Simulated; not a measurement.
Level of theory: DFT PBE, scalar-relativistic, plane waves, PAW. Settings: cutoff 420 eV, Γ-centred meshes spaced at most about 0.3 Å⁻¹, and about 0.25 Å⁻¹ or finer for metals (2π included), Gaussian smearing. No spin polarisation in the final relaxations.

Temperature and zero-point effects are left out. All come from trial cells, and lower structures may exist.

Question: Order these relaxed structures of ZnSeS by energy, lowest first, with the energy over the lowest of them.
A.

Space group P3m1 (No. 156). a = 3.724 Å, b = 3.724 Å, c = 4.702 Å, α = 90.00°, β = 90.00°, γ = 120.00°
| atom | site | symmetry | x | y | z |
| --- | --- | --- | --- | --- | --- |
| Zn | 1b | 3m. | 0.3333 | 0.6667 | 0.9814 |
| Se | 1c | 3m. | 0.6667 | 0.3333 | 0.2958 |
| S | 1a | 3m. | 0.0000 | 0.0000 | 0.7228 |

B.

Space group P4/nmm:1 (No. 129). a = 4.252 Å, b = 4.252 Å, c = 7.258 Å, α = 90.00°, β = 90.00°, γ = 90.00°
```tsv
atom	site	symmetry	x	y	z
Zn	2c	4mm	0.0000	0.5000	0.8370
Se	2c	4mm	0.5000	0.0000	0.4962
S	2a	-4m2	0.0000	0.0000	0.0000
```

C.

Space group P1 (No. 1). a = 4.022 Å, b = 5.247 Å, c = 8.079 Å, α = 103.95°, β = 96.56°, γ = 109.78°
| atom | site | symmetry | x | y | z |
| --- | --- | --- | --- | --- | --- |
| Zn | 1a | 1 | 0.5101 | 0.0288 | 0.9565 |
| Zn | 1a | 1 | 0.9650 | 0.5769 | 0.4408 |
| Se | 1a | 1 | 0.0110 | 0.5091 | 0.1371 |
| Se | 1a | 1 | 0.5256 | 0.9721 | 0.6481 |
| S | 1a | 1 | 0.0037 | 0.9098 | 0.0763 |
| S | 1a | 1 | 0.4844 | 0.5034 | 0.5746 |

D.

Space group P1 (No. 1). a = 3.933 Å, b = 5.257 Å, c = 6.688 Å, α = 110.08°, β = 90.04°, γ = 90.71°
| atom | site | symmetry | x | y | z |
| --- | --- | --- | --- | --- | --- |
| Zn | 1a | 1 | 0.0008 | 0.3386 | 0.3325 |
| Zn | 1a | 1 | 0.5003 | 0.8420 | 0.8291 |
| Se | 1a | 1 | 0.4973 | 0.9859 | 0.2517 |
| Se | 1a | 1 | 0.9971 | 0.4868 | 0.7524 |
| S | 1a | 1 | 0.0023 | 0.1734 | 0.9170 |
| S | 1a | 1 | 0.5022 | 0.6733 | 0.4172 |

Answer: C (0 meV/atom), D (18 meV/atom), B (79 meV/atom), A (237 meV/atom). Forms: C P1; D P1; B P4/nmm; A P3m1. Counting S or Se atoms around Zn (for each partner element, those within 1.25 times its shortest distance or 1.15 times the sum of covalent radii, where it is the nearest in units of that sum or under 1.3): C has Zn 4; D has Zn 6; B has Zn 5; A has Zn 6.

Weakly bound directions are ill-defined at this level, which has no dispersion term (P3m1), and this can change margins and order among such cells. A magnetic state wasn't ruled out in cells without spin, among them P3m1. Cells relaxed within their symmetry can be saddle points. The P1 cell of ZnSeS came from shaking the P3m1 one. Some structure types and database cells were kept out of the candidates from the start, so a known form may be missing.

Timing: 4 of the runs behind this (PBE cell relaxation; inputs of 3 to 6 atoms) needed 42 s to 3.4 min of wall time each, on one thread of Intel Xeon Gold 6455B (Sapphire Rapids). Launch command: `dft run input.yaml --threads 1 --pin off --max-ram 2560MiB --backend cpu --events-out ev --progress --plain --runs-dir out`. The hosts were shared with other jobs. The program was a development build.
